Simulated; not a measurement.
**Calculated electric field gradients for FeBiO₃ at a changed volume**

The cell is a diffraction structure from the COD, relaxed with PBE at fixed cell and then changed (volume scaled by 1.06, ions relaxed).

```cif
data_FeBiO3
_symmetry_space_group_name_H-M 'R3c:H'
_symmetry_Int_Tables_number 161
_cell_length_a 5.6863
_cell_length_b 5.6863
_cell_length_c 14.1241
_cell_angle_alpha 90.000
_cell_angle_beta 90.000
_cell_angle_gamma 120.000
loop_
_atom_site_label
_atom_site_type_symbol
_atom_site_symmetry_multiplicity
_atom_site_Wyckoff_symbol
_atom_site_fract_x
_atom_site_fract_y
_atom_site_fract_z
Fe Fe 6 a 0.6667 0.3333 0.3045
Bi Bi 6 a 0.0000 0.0000 0.1921
O O 18 b 0.0156 0.4376 0.2443
```

One atom of each set is listed; the run and its k-mesh use a cell of 10 atoms with edges of 5.69, 5.69, 5.74 Å.

Level of theory: DFT, PBE, plane waves and PAW, scalar-relativistic, collinear spin, 420 eV cutoff, Γ-centred 7×8×7 k-points, Fermi–Dirac smearing 0.02 eV. Start moments as typed (μB): 5 on each Fe, none on the rest. The program fits them to the shells of the files, so those used differ somewhat.

V_zz is the principal component of the electric field gradient with the largest magnitude, η = (V_xx − V_yy)/V_zz and C_Q = eQV_zz/h. ν_Q = 3|C_Q|/[2I(2I − 1)].

²⁰⁹Bi: I = 9/2, Q = -516.0 mb; 17O: I = 5/2, Q = -25.58 mb. Quadrupole moments are those of Pyykkö's year-2017 table.

```json
{"site": "Bi", "atoms": "2", "first shell": "6 O at 2.28–2.55 Å", "C_Q (MHz)": "330", "η": "0.00", "ν_Q (MHz)": "13.8"}
{"site": "O", "atoms": "6", "first shell": "2 Fe at 1.96–2.21 Å, 1 Bi at 2.28 Å; also 1 Bi at 2.55 Å", "C_Q (MHz)": "2.22", "η": "0.37", "ν_Q (MHz)": "0.333"}
```

Fe has no stable isotope with a ground-state quadrupole moment in the table, so these sites are left out.

The moments were started parallel, and the run ended with some of them reversed. Spin–orbit coupling is left out, which by the program's warning shifts gradients at and beside heavy atoms such as Bi by some per cent, and by up to a factor of two. The magnetic order is the one that the run reached from its start moments, not necessarily the measured one.

The run behind this (10 atoms in its input) took 3.1 min on 4 threads of AMD EPYC 9R45 (Zen 5), with a peak memory of 3.4 GiB. The command was `dft run input.yaml --threads 4 --pin off --max-ram 8192MiB --backend cpu --events-out ev --progress --plain --runs-dir out`. The host was shared with other jobs. The program was a development build.
